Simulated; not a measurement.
The calculation used DFT PBE, scalar-relativistic, plane waves, PAW. All cells share a 420 eV cutoff and Γ-centred k meshes spaced about 0.3 Å⁻¹ or finer (0.25 for metals, 2π included). No spin polarisation.

These are static total energies at zero pressure.

Two forms of Al₂SiF₂ were relaxed alike.

1.

```
CELL_PARAMETERS angstrom
2.50575 -6.46744 0.00000
2.50575 6.46744 0.00000
0.00000 0.00000 4.97915
ATOMIC_POSITIONS crystal
Al 0.00000 0.00000 0.50000
Al 0.00000 0.00000 0.00000
Al 0.20309 0.79691 0.25000
Al 0.79691 0.20309 0.75000
Si 0.50000 0.50000 0.50000
Si 0.50000 0.50000 0.00000
F 0.50000 0.00000 0.50000
F 0.50000 0.00000 0.00000
F 0.00000 0.50000 0.50000
F 0.00000 0.50000 0.00000
```

2.

```
CELL_PARAMETERS angstrom
3.88035 0.00000 0.00000
0.00000 5.70499 0.00000
0.00000 0.00000 5.73195
ATOMIC_POSITIONS crystal
Al 0.50000 0.50000 0.25063
Al 0.50000 0.50000 0.74937
Si 0.00000 0.50000 0.50000
F 0.50000 0.70587 0.00000
F 0.50000 0.29413 0.00000
```

Question: Which form is favoured at zero pressure, and by what margin per atom?

Answer: Cell 2 is lower, by 56 meV/atom. Cell 1 has space group Cmcm (No. 63), 16.1 Å³/atom and no gap on its mesh; cell 2 has space group Pmmm (No. 47), 25.4 Å³/atom and no gap. The shortest distance is 1.87 Å (Al–F) in cell 1 and 1.86 Å (Al–F) in cell 2. Cell 1 holds Si–Si chains (shortest 2.49 Å); in cell 2 the shortest Si–Si distance is 3.88 Å. In cell 1, Al on a site of symmetry 2/m has 2 Al at 2.49 Å, 2 Si at 2.51 Å and 2 Al at 2.91 Å; around Si lie 2 Si at 2.49 Å and 2 Al at 2.51 Å; F is surrounded by 2 Al at 1.87 Å; 1 more site not described. In cell 2, around Al lie 2 F at 1.86 Å and 2 Si at 2.41 Å; Si is surrounded by 4 Al at 2.41 Å; around F lie 2 Al at 1.86 Å and 1 F at 2.35 Å. Both come from trial cells of a structure search, whose lowest cell (C2/m, 15.9 Å³/atom) lies 80 meV/atom below the lower of the two.

Weakly bound directions are ill-defined at this level, which has no dispersion term (Pmmm), and this can change margins and order among such cells. Trial moments fell under 0.15 μB along the way in Cmcm and Pmmm; another start might hold them. Cells relaxed within their symmetry can be saddle points. Some types were kept out of the candidates beforehand, so the set may lack a known form.

Wall-clock times with 5 to 10 atoms in the input, where recorded: PBE cell relaxation (3 runs), 37 s to 9.1 min each on 1 to 4 threads; PBE single point (4 runs), 28 to 90 s each on one thread. They ran on Intel Xeon at 2.5 GHz (Skylake/Cascade Lake). Launch command of the longest: `dft run input.yaml --threads 1 --pin off --max-ram 2560MiB --backend cpu --events-out ev --progress --plain --runs-dir out`. The times give a sense of scale, and aren't a controlled comparison. The hosts were shared, so the times are rough. The program was a development build.
